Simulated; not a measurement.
MgCl2 built on the CdI2 prototype (r2SCAN+rVV10 geometry), in the program:

```xyz
3
Lattice="3.6223 0.0000 0.0000 -1.8112 3.1370 0.0000 0.0000 0.0000 5.8291" Properties=species:S:1:pos:R:3 pbc="T T T"
Mg    0.0000    0.0000    0.0000
Cl    0.0000    2.0913    1.3684
Cl    1.8112    1.0457    4.4608
```

G0W0@PBE with 249 empty bands, a screening cutoff of 140 eV and a 6×6×2 mesh (PAW, contour deformation) gives 8.065 eV over the mesh points, from a PBE gap of 5.553 eV; it sums over 261 bands with 251 plane waves in the screening and a wave cutoff of 420 eV. No extrapolation in bands, cutoff or mesh was made for G0W0. Note: simulated data, non-magnetic, for a generated structure that need not be the stable one.

Task: Estimate the gap with starting point HSE06.

Result: 8.685 eV (+0.620 eV), from a Kohn-Sham gap of 6.952 eV.

Task: Estimate the gap with starting point LDA.

Result: 7.888 eV (-0.177 eV), from a Kohn-Sham gap of 5.156 eV.

Timing: 3 timed runs behind this (inputs of 3 atoms) took 98 s to 3.5 min of wall time each, on 2 threads of Arm Neoverse V1. The hosts were shared, and the program was a development build.
